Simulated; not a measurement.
Method: DFT PBE, scalar-relativistic, plane waves, PAW. Cutoff 420 eV, Γ-centred meshes of about 0.25 Å⁻¹ or finer for metals and 0.3 Å⁻¹ for insulators (2π included), Gaussian smearing. No spin polarisation.

All energies are static (0 K, no zero-point motion).

Two relaxed structures of Cd₄O₃:

A.

```xyz
7
Lattice="4.7780 0.0000 0.0000 0.0000 4.7780 0.0000 0.0000 0.0000 4.7780" Properties=species:S:1:pos:R:3 pbc="T T T"
Cd    0.0000    2.3890    2.3890
Cd    2.3890    0.0000    2.3890
Cd    2.3890    2.3890    0.0000
Cd    0.0000    0.0000    0.0000
O     2.3890    0.0000    0.0000
O     0.0000    2.3890    0.0000
O     0.0000    0.0000    2.3890
```

B.

```xyz
7
Lattice="3.2911 0.0000 0.0000 -1.6455 2.8501 0.0000 0.0000 0.0000 11.1725" Properties=species:S:1:pos:R:3 pbc="T T T"
Cd    0.0000    1.9001    4.1508
Cd    1.6455    0.9500    7.0217
Cd    1.6455    0.9500    9.9918
Cd    0.0000    1.9001    1.1807
O     0.0000    0.0000    2.6264
O     0.0000    0.0000    8.5461
O     0.0000    0.0000    5.5863
```

Task: Which would you expect to be lower, and how large is the difference?

Result: B is lower, by 51 meV/atom. A has space group Pm-3m (No. 221), 15.6 Å³/atom and no gap on its mesh; B has space group P-3m1 (No. 164), 15.0 Å³/atom and no gap. Counting O atoms around Cd (those within 1.25 times the shortest such distance or 1.15 times the sum of covalent radii, 1.27 where that leaves under three; a slash parts the counts of unlike sites), A has Cd 4/6 and B has Cd 3/6. The denser one is the lower, and pressure would at first widen the difference. Both come from trial cells of a structure search, whose lowest cell (R-3m, 15.0 Å³/atom) lies 68 meV/atom below the lower of the two.

The zero gap of Pm-3m may come from the functional, which often closes small gaps, or the cell may be a true semimetal. Trial moments fell under 0.15 μB along the way in Pm-3m and P-3m1; another start might hold them. Cells relaxed within their symmetry can be saddle points. Some structure types and database cells were kept out of the candidates from the start, so a known form may be missing.

Wall-clock times with 7 atoms in the input, where recorded: PBE single point (4 runs), 14 to 17 s each; PBE cell relaxation (3 runs), 22 s to 4 min each. They ran on one thread of Arm Neoverse V2. Launch command: `dft run input.yaml --threads 1 --pin off --max-ram 2560MiB --backend cpu --events-out ev --progress --plain --runs-dir out`. This isn't a like-for-like benchmark. The hosts were shared, and the program was a development build.
